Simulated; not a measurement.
CsBr in the rocksalt structure, relaxed with r2SCAN: the symmetry is Fm-3m (No. 225, cubic); a = 7.314 Å in the conventional setting, 48.91 Å³ an atom. Around Cs lie 6 Br at 3.66 Å; around Br lie 6 Cs at 3.66 Å. One-shot G0W0@PBE on a 4×4×4 mesh (contour deformation, no spin-orbit coupling), from a PBE gap of 4.349 eV over the mesh points (the G0W0 gap is direct on the mesh); the number N of bands summed and the screening cutoff rise together. Values at 0 K without nuclear motion; spin polarisation is off, and the phase may be a hypothetical one.

| N | cutoff (eV) | 1000/N | G0W0 gap (eV) |
| --- | --- | --- | --- |
| 230 | 100 | 4.348 | 6.624 |
| 544 | 180 | 1.838 | 6.787 |

Q: Lay a straight line in 1000/N through these rows.

A: The slope is -0.0649 eV per unit of 1000/N and the intercept 6.906 eV.

Q: Predict the gap at N = 1048 (260 eV).

A: 6.906 + (-0.0649) × 0.954 = 6.844 eV; the run gives 6.840 eV, -0.004 eV from the line.

Q: With that run's result added, what limit do the last two rows suggest?

A: Their slope is (6.840 − 6.787)/(0.954 − 1.838) = -0.0600, which meets 1/N = 0 at 6.90 eV, against 6.906 eV from the first line. The two lines nearly agree; the k mesh isn't extrapolated.

Spin-orbit coupling is left out.

Run times: 3 timed runs behind this (inputs of 2 atoms) took 4.1 to 18 s of wall time each, on one NVIDIA H100 GPU, with 2 threads of AMD EPYC 7R13 (Zen 3). The hosts were shared, and the program was a development build.
